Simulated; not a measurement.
## AuCu3-type GdCd3

Computed with an electronic-structure code (plane waves, PAW, 420 eV cutoff): PBE, scalar-relativistic, collinear spin, Γ-centred 8×8×4 mesh, 0.05 eV Gaussian smearing; PAW files: the program's generated set soft_2.

```xyz
8
Lattice="4.6377 0.0000 4.6377 0.0000 4.6377 4.6377 0.0000 0.0000 9.2754" Properties=species:S:1:pos:R:3 pbc="T T T"
Gd    0.0000    0.0000    0.0000
Cd    0.0000    2.3188    2.3188
Cd    2.3188    2.3188    9.2754
Cd    2.3188    0.0000    2.3188
Gd    0.0000    0.0000    4.6377
Cd    0.0000    2.3188    6.9565
Cd    2.3188    2.3188    4.6377
Cd    2.3188    0.0000    6.9565
```

The cell came from substitution into a structure type; no database entry of this phase was matched, which doesn't show that none exists.

Magnetic state: antiferromagnetic, site spin moments Gd 7.28, -7.28 μB.

The cell above was scaled in volume, its shape and atoms being fixed by the lattice's symmetry. Energies are counted from the cell above.

The cell is relaxed to zero pressure at this level.

```csv
V (Å³/atom),ΔE (meV/atom),P from the stress (GPa)
23.566,12.95,3.21
23.940,6.62,2.23
24.438,1.58,1.05
24.937,0.00,0.00
25.436,1.49,-0.93
25.935,5.70,-1.75
26.683,16.44,-2.80
27.431,31.70,-3.68
```

Task: Do the energies and the pressures agree? Compare −ΔE/ΔV between neighbouring points (1 meV/Å³ = 0.1602 GPa) with the mean of their pressures.

Result: 
```tsv
interval (Å³/atom)	−ΔE/ΔV (GPa)	mean P (GPa)
23.57 to 23.94	2.7	2.7
23.94 to 24.44	1.6	1.6
24.44 to 24.94	0.5	0.5
24.94 to 25.44	-0.5	-0.5
25.44 to 25.93	-1.4	-1.3
25.93 to 26.68	-2.3	-2.3
26.68 to 27.43	-3.3	-3.2
```
They differ by 0.02 GPa at most.

Task: What do the two routes give for V0, B0 and B0′?

Result: A third-order Birch–Murnaghan fit of the energies: V0 = 24.93 Å³/atom, B0 = 49 GPa, B0′ = 5.1. A polynomial of P in ln V, with B = −dP/d ln V at P = 0: V0 = 24.94 Å³/atom, B0 = 49 GPa, B0′ = 5.1.

B0·V0 = 49.3 GPa × 24.93 Å³ = 7.67 eV/atom sets the scale: near the minimum ΔE ≈ ½ B0 V0 x², with x = V/V0 − 1, and a pressure of 0.5 GPa squeezes the volume by about 1 %. At the ends of the curve: x = −5.5 % predicts 11.6 meV/atom and the run gives 12.9; x = +10.0 % predicts 38.5 meV/atom and the run gives 31.7. Compression costs more and expansion less than the parabola says, since the crystal stiffens as it shrinks; B0′ measures that.

Without a U the 4f levels of Gd lie too near the Fermi level, so their share of the states there, and what hangs on it, is overstated. Spin–orbit coupling, which matters for such heavy elements, is left out. The run wasn't fully tested for a lower electronic state. Site moments are of spin, integrated over atomic spheres. The run is a metal.

Run times: 8 of the runs behind this (inputs of 8 atoms) took 23 s to 2.5 min of wall time each (median 25 s), on 2 threads of Arm Neoverse V2. Launch command: `dft run input.yaml --threads 2 --pin off --max-ram 2662MiB --backend cpu --events-out ev --progress --plain --runs-dir out`. The hosts were shared, so the times are rough. The program was a development build.
